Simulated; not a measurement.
Method: DFT PBE, scalar-relativistic, plane waves, PAW. Settings: cutoff 420 eV, Γ-centred meshes spaced at most about 0.3 Å⁻¹, and about 0.25 Å⁻¹ or finer for metals (2π included), Gaussian smearing. No spin polarisation.

Each guess is relaxed in cell and atoms at zero pressure, on a coarse mesh first where it starts far from rest and then on a converged one. The steps can't lower the symmetry of the start, but it can rise. Energies are static (0 K, no zero-point motion).

Two unrelaxed guesses for HfH3F:

Guess 1.

Space group Amm2 (No. 38). a = 3.527 Å, b = 5.024 Å, c = 5.039 Å, α = 90.00°, β = 90.00°, γ = 90.00°
```tsv
atom	site	symmetry	x	y	z
Hf	2a	mm2	0.0000	0.0000	0.0000
H	2a	mm2	0.0000	0.5000	0.9921
H	4e	m..	0.5000	0.2544	0.2481
F	2b	mm2	0.5000	0.5000	0.0079
```

Guess 2.

Space group Pm-3m (No. 221). a = 3.609 Å, b = 3.609 Å, c = 3.609 Å, α = 90.00°, β = 90.00°, γ = 90.00°
| atom | site | symmetry | x | y | z |
| --- | --- | --- | --- | --- | --- |
| Hf | 1b | m-3m | 0.5000 | 0.5000 | 0.5000 |
| H | 3d | 4/mm.m | 0.5000 | 0.0000 | 0.0000 |
| F | 1a | m-3m | 0.0000 | 0.0000 | 0.0000 |

Question: Which guess leads to the lower structure, and by how much?

Answer: Guess 1 ends lower, by 1.21 eV/atom. Guess 1: Amm2 at 8.9 Å³/atom → Amm2 at 12.8 Å³/atom; Guess 2: Pm-3m at 9.4 Å³/atom → Pm-3m (antiperovskite type) at 8.4 Å³/atom. Counting F or H atoms around Hf (for each partner element, those within 1.25 times its shortest distance or 1.15 times the sum of covalent radii, where it is the nearest in units of that sum or under 1.3), the end of guess 1 has Hf 7 and the end of guess 2 has Hf 12. End of guess 1. Conventional cell: a = 3.035 Å, b = 5.690 Å, c = 7.388 Å. Hf is surrounded by 5 H at 1.90–1.98 Å, 2 F at 2.11 Å and 2 Hf at 3.04 Å; around H on a site of symmetry mm2 lie 1 Hf at 1.90 Å and 4 H at 2.28 Å; F is surrounded by 2 Hf at 2.11 Å and 4 H at 2.36–2.37 Å; 1 more site not described. End of guess 2. Conventional cell: a = 3.483 Å. Hf is surrounded by 12 H at 2.46 Å; H has 2 F at 1.74 Å, 4 Hf at 2.46 Å and 8 H at 2.46 Å; F is surrounded by 6 H at 1.74 Å (long contacts).

Cells without such a test can be saddle points. Shaken at random and relaxed again, the end of guess 1 falls into a cell with space group Cm (No. 8), 299 meV/atom lower and the lowest form computed, so it is a saddle point or a shallow minimum. No dispersion correction is applied, so the spacing and binding between layers, chains or molecules are poorly described (Amm2), and this can change margins and order among such cells. Spin–orbit coupling, which can matter for Hf, is left out. With hydrogen, zero-point motion can shift such differences by 10 meV/atom or more. Some structure types and database cells were kept out of the candidates from the start, so a known form may be missing.
